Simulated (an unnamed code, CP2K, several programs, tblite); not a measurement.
Energy against volume for YOF in the PbFCl structure, at fixed shape and fractional coordinates, computed by several methods (PBE and r2SCAN, where shown, with plane waves in the unnamed code); the cell shown is that of r2SCAN. With free coordinates or axes held, a curve is too stiff, and on another method's shape its minimum isn't the method's own volume. Space group P4/nmm (No. 129), tetragonal; a = 3.866 Å, c = 5.495 Å in the conventional setting, 13.69 Å³ an atom. Around O lie 4 Y at 2.22 Å; around Y lie 1 F at 2.21 Å and 4 O at 2.22 Å; around F lie 1 Y at 2.21 Å. Note: simulated data, non-magnetic, for a generated structure that need not be the stable one. Energies count from each curve's lowest point; fits are third-order Birch-Murnaghan.

```cif
data_structure
_symmetry_space_group_name_H-M 'P4/nmm:1'
_symmetry_Int_Tables_number 129
_cell_length_a 3.8660
_cell_length_b 3.8660
_cell_length_c 5.4952
_cell_angle_alpha 90.000
_cell_angle_beta 90.000
_cell_angle_gamma 90.000
_cell_volume 82.13
loop_
_atom_site_label
_atom_site_type_symbol
_atom_site_symmetry_multiplicity
_atom_site_Wyckoff_symbol
_atom_site_fract_x
_atom_site_fract_y
_atom_site_fract_z
_atom_site_occupancy
O1 O 2 a 0.50000 0.50000 0.00000 1
Y1 Y 2 c 0.50000 0.00000 0.80292 1
F1 F 2 c 0.50000 0.00000 0.40117 1
```

PBE/SZV (CP2K), on the shape of the cell shown:

| V (Å³/atom) | E (meV/atom) |
| --- | --- |
| 12.046 | 146.27 |
| 12.867 | 39.95 |
| 13.688 | 0.00 |
| 14.510 | 8.69 |
| 15.331 | 53.88 |

V₀ = 13.92 Å³ an atom and B₀ = 147 GPa.

r2SCAN, on the shape of its own relaxed cell:
```csv
V (Å³/atom),E (meV/atom)
12.867,23.75
13.278,5.63
13.688,0.00
14.099,5.06
14.510,19.30
```
V₀ = 13.69 Å³ an atom and B₀ = 139 GPa.

GFN2-xTB (tblite), on the shape of the cell shown, as a cluster of 108 atoms at the zone centre:
```
V (Å³/atom)  E (meV/atom)
     12.046          0.00
     12.867        290.18
     13.688        397.62
     14.510        464.70
     15.331        518.05
```
This method gives a far smaller gap than DFT, or none.
The lowest point is an end point, so the minimum isn't bracketed.

light PBE (260 eV, its own mesh), on the shape of the cell shown:
```
V (Å³/atom)  E (meV/atom)
     12.593         49.08
     13.141         13.48
     13.688          4.23
     14.236          0.00
     14.783         23.87
     15.331         70.20
```
The points scatter about a smooth fit, as a low cutoff and a light mesh can make them, so no fit is quoted.

PBE, on the shape of its own relaxed cell:
```
V (Å³/atom)  E (meV/atom)
     13.309         22.24
     13.734          5.27
     14.159          0.00
     14.584          4.77
     15.008         18.10
```
V₀ = 14.16 Å³ an atom and B₀ = 126 GPa.

The runs are scalar-relativistic, without spin-orbit coupling.

Wall-clock times, where recorded: PBE single point in the unnamed code (11 runs, 6 atoms), 0.69 to 2.2 s each on 2 threads; r2SCAN single point in the unnamed code (5 runs, 6 atoms), 4.1 to 5.8 s each on 2 threads. They ran on Intel Xeon Platinum 8488C (Sapphire Rapids). The times give a sense of scale, and aren't a controlled comparison. The hosts were shared, and the unnamed code was a development build.
